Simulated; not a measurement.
## La4Cr3As4O4: frames of a relaxation, V_Cr, charge +0, atoms relaxed at the host's cell

Computed with a plane-wave PAW code (scalar-relativistic, PAW set soft_2): PBE, collinear spin, 420 eV cutoff, k-mesh 4×4×3 shifted by half a step.

Positions in Å and forces in eV/Å; free energies count from the last frame.

```
15
Lattice="-4.113 4.113 0.000 -4.113 -4.113 0.000 0.000 0.000 8.817" Properties=species:S:1:pos:R:3:forces:R:3 pbc="T T T" step=1 dE=0.199eV
La   -6.170    0.000    1.207   -0.025    0.008    0.133
La   -2.057    0.000    1.207   -0.054    0.032    0.139
La   -4.113    2.057    7.609    0.019   -0.031   -0.082
La   -4.113   -2.057    7.609    0.026    0.034   -0.092
Cr   -4.113    0.000    4.408    0.457    0.194    0.182
Cr   -2.062    2.125    4.490   -0.301   -0.709   -0.513
Cr   -2.011   -1.941    4.427   -0.741   -0.789   -0.149
O     0.000    0.000    0.000    0.011    0.003    0.011
O    -4.113    0.000    0.000   -0.013    0.005   -0.005
O    -2.057    2.057    0.000   -0.003    0.025    0.014
O    -2.057   -2.057    0.000   -0.005    0.002    0.024
As   -6.072    0.041    5.698   -0.538    0.541    0.539
As   -2.054   -0.002    5.763   -0.193    0.585   -0.036
As   -4.176   -1.960    3.083    0.527   -0.294    0.143
As   -4.181    1.982    3.106    0.834    0.393   -0.308
```

```
15
Lattice="-4.113 4.113 0.000 -4.113 -4.113 0.000 0.000 0.000 8.817" Properties=species:S:1:pos:R:3:forces:R:3 pbc="T T T" step=3 dE=0.011eV
La   -6.171    0.015    1.238   -0.017    0.010   -0.231
La   -2.062    0.021    1.238    0.068   -0.036   -0.233
La   -4.111    2.065    7.601   -0.020    0.067    0.199
La   -4.108   -2.037    7.601   -0.019   -0.057    0.184
Cr   -4.126    0.021    4.418    0.156   -0.035    0.018
Cr   -2.060    2.076    4.422   -0.009   -0.070   -0.073
Cr   -2.041   -2.031    4.411   -0.096   -0.107    0.022
O     0.000    0.015    0.006   -0.006    0.010    0.022
O    -4.114    0.015    0.008    0.013    0.006    0.015
O    -2.055    2.074    0.006   -0.005   -0.014    0.017
O    -2.056   -2.040    0.012   -0.007    0.001    0.002
As   -6.148    0.016    5.722   -0.056    0.124    0.001
As   -2.075    0.003    5.716   -0.024    0.109    0.013
As   -4.102   -2.007    3.117   -0.048   -0.069   -0.003
As   -4.119    2.038    3.092    0.070    0.061    0.046
```

```
15
Lattice="-4.113 4.113 0.000 -4.113 -4.113 0.000 0.000 0.000 8.817" Properties=species:S:1:pos:R:3:forces:R:3 pbc="T T T" step=5 dE=0.000eV
La   -6.167    0.016    1.222   -0.007    0.001    0.007
La   -2.058    0.016    1.223    0.007   -0.001    0.007
La   -4.112    2.071    7.610   -0.001    0.008   -0.007
La   -4.112   -2.039    7.610    0.000   -0.008   -0.006
Cr   -4.113    0.017    4.416    0.001   -0.002    0.001
Cr   -2.056    2.073    4.416   -0.001   -0.001    0.000
Cr   -2.055   -2.040    4.416   -0.005    0.000    0.001
O     0.001    0.016    0.008   -0.001    0.000   -0.001
O    -4.112    0.016    0.008   -0.002    0.000    0.000
O    -2.056    2.073    0.008    0.002    0.001   -0.001
O    -2.056   -2.040    0.008    0.002    0.000   -0.001
As   -6.154    0.017    5.721    0.017   -0.001   -0.007
As   -2.072    0.016    5.721   -0.016    0.004   -0.006
As   -4.112   -2.024    3.111    0.000    0.015    0.006
As   -4.113    2.057    3.110    0.004   -0.015    0.008
```

Wall-clock times: PBE single point (16 atoms), 3.1 s; PBE cell relaxation (2 runs, 8 atoms), 9.6 to 13 s each; PBE relaxation (15 atoms), 70 s. They ran on 8 threads of AMD EPYC 9R45 (Zen 5). Launch command: `dft run input.yaml --threads 8 --pin off --max-ram 14336MiB --backend cpu --events-out ev --progress --plain --runs-dir out`. This isn't a like-for-like benchmark. The machines were shared with other jobs. The program was a development build.
